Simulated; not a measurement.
Input

```yaml
crystal:
  lattice:
    - [3.2272153657, 0.0, 0.0]
    - [0.0, 3.2272153657, 0.0]
    - [0.0, 0.0, 3.2272153657]
  atoms:
    - { symbol: La, position: [0.0, 0.0, 0.0] }
hamiltonian:
  xc: revpbe
  pseudopotentials:
    kind: paw
    paw:
      La: "pseudopotentials/La.paw"
basis:
  ecutwfc: 420
  fft_grid_basis: typed
kpoints:
  mp_grid: { grid: [15, 15, 15], shift: [0, 0, 0] }
magnetization:
  spin_polarized: false
scf:
  occupations: { method: fermi_dirac, width: 0.1 }
output:
  stress: true
  write_density: true
  write_potential: true
  elf: true
  volumetric_format: npy
```

Terminal output

```
Engine: dft, aarch64-unknown-linux-gnu
Pseudopotentials: kind: paw
Pseudopotential: La, paw, valence charge 11, recommended cutoff 420 eV (normal) 
Functional definition: revPBE
  parameter kappa = 1.245
  parameter beta = 0.06672455060314922
  exchange = pbe_x(kappa = kappa, mu = beta*pi^2/3)
  correlation = pbe_c(beta = beta)
Crystal: 1 atoms, lattice volume = 33.611 Å³
Basis set: ecut = 420 eV, 691 PW (Γ)
Bands: 10, of which v1, the nominal top of the filled ones, is band 6 counted from 1 (5 counted from 0)
Symmetry: 48 space group operations
Space group: Pm-3m (ITA 221), of the structure as read, at distance tolerance 3.2e-5 Å
k-points: 120 of 3375
Non-local potential: La, projectors of the file, l = 0: 3, l = 1: 2, l = 2: 2, l = 3: 3
PAW form: soft (Blöchl's): semilocal exchange-correlation on the pseudo side does not see the compensation charge
PAW frozen core: La, regenerated for the run's functional, and the local potential with it (the file was generated under x = pbe(κ = 0.804, μ = 0.2195149727645171), c = pbe(β = 0.06672455060314922))
PAW one-centre angular grid: La, 590 points (default); XC on 64 Gauss nodes
Initial density: superposition of atomic densities (neutral atoms: chi_scale 0, normalization atom), corrected by the library's trained network
Initial wavefunctions: pseudopotential atomic-orbital guess
Functional: x = revpbe(κ = 1.245, μ = 0.2195149727645171), c = pbe(β = 0.06672455060314922)
SCF iter   1: F=—  HF=-6256.440528 eV  |F-HF|=—  |Δ(HF+E_count)|=         —  Δρ=2.03e-3  dr2=8.33e-4  ethr=1.77e-3  ⟨swp⟩=3.9  Hψ=5702  notcnv=0
SCF iter   2: F=—  HF=-6256.440871 eV  |F-HF|=—  |Δ(HF+E_count)|=   3.43e-4  Δρ=1.31e-3  dr2=3.88e-4  ethr=7.57e-6  ⟨swp⟩=2.2  Hψ=2752  notcnv=0
SCF iter   3: F=—  HF=-6256.441163 eV  |F-HF|=—  |Δ(HF+E_count)|=   2.92e-4  Δρ=1.99e-4  dr2=4.83e-6  ethr=3.53e-6  ⟨swp⟩=2.3  Hψ=1547  notcnv=0
SCF iter   4: F=—  HF=-6256.441166 eV  |F-HF|=—  |Δ(HF+E_count)|=   2.93e-6  Δρ=5.88e-5  dr2=3.22e-7  ethr=4.39e-8  ⟨swp⟩=2.5  Hψ=1783  notcnv=0
iter 5 did not close the SCF: its close was put off for the readings that it lacked (scf_convergence_deferred on its scf_iter line)
SCF iter   5: F=-6256.441167 eV  HF=-6256.441167 eV  |F-HF|=4.97e-9  |Δ(HF+E_count)|=   5.40e-7  Δρ=7.07e-6  dr2=1.38e-8  ethr=2.93e-9  ⟨swp⟩=2.6  Hψ=2014  notcnv=0
SCF iter   6: F=-6256.441167 eV  HF=-6256.441167 eV  |F-HF|=7.23e-9  |Δ(HF+E_count)|=   4.39e-9  Δρ=4.02e-6  dr2=8.39e-9  ethr=1.26e-10  ⟨swp⟩=5.5  Hψ=6592  notcnv=0
SCF 1 converged in 6 iterations: F = -6256.441167 eV  dr2 = 8.39e-9
SCF converged after 6 iterations
Free energy (F): -6256.441167 eV
Harris-Foulkes:  -6256.441167 eV  (|F-HF|=7.23e-9)
Internal energy: -6256.379363 eV  (E = F + TS)
E sigma→0 (E₀):  -6256.410265 eV
Entropy (-TS):   -0.061803 eV (-61.803 meV/atom)
Fermi energy:    12.260490 eV
--- Per-component energies (eV) ---
  E_band       = -31.862641
  E_kinetic    = 196.374554
  E_local      = -324.750901  (includes V_loc(G=0)·N_el)
  E_nonlocal   = 94.841501
  E_hartree    = 106.597860
  E_xc         = -140.500275
  E_vxc        = -148.997509  (∫ρ·V_xc dr)
  E_paw        = -5422.981068  (= ΣΔE_a)
  E_vpaw       = -62.524166  (= ΣTr[D̂ρ^β])
  E_aug_tail   = -0.000000  (compensation charges beyond the density's cutoff)
  E_ewald      = -765.921213
  E_core_change = -0.039821  (= ΣΔE_core)
  E_smearing   = -0.061803  (= −TS)
  E_closure    = -0.000000  (closes the sum)
  Σ components = -6256.441167   (vs F -6256.441167, Δ=0.00e0)
--- Stress (GPa, compression-positive) ---
        3.481147       0.000000       0.000000
        0.000000       3.481147      -0.000000
        0.000000       0.000000       3.481147
  P = ⅓ Tr σ = 3.4811 GPa (34.811 kbar)
--- Band table (eV; the first three rows and the last of 120) ---
  k-point 0: bands = ["-20.7936", "-3.2566", "-3.2566", "-3.2566", "9.5074", "11.0066", "11.0066", "14.2714", "14.2714", "14.2714"]
  k-point 1: bands = ["-20.7804", "-3.3822", "-3.2460", "-3.2460", "9.6282", "11.0370", "11.1726", "14.2553", "14.2775", "14.2775"]
  k-point 2: bands = ["-20.7428", "-3.7213", "-3.2159", "-3.2159", "9.9176", "11.1256", "11.6912", "14.2071", "14.2952", "14.2952"]
  k-point 119: bands = ["-19.8687", "-4.8815", "-4.8787", "-4.8787", "10.9577", "11.0245", "11.0245", "13.4822", "14.3867", "14.3867"]
```

The revPBE equation of state behind this took 2.1 s of wall time on 2 threads (processor not recorded). The program was a development build.
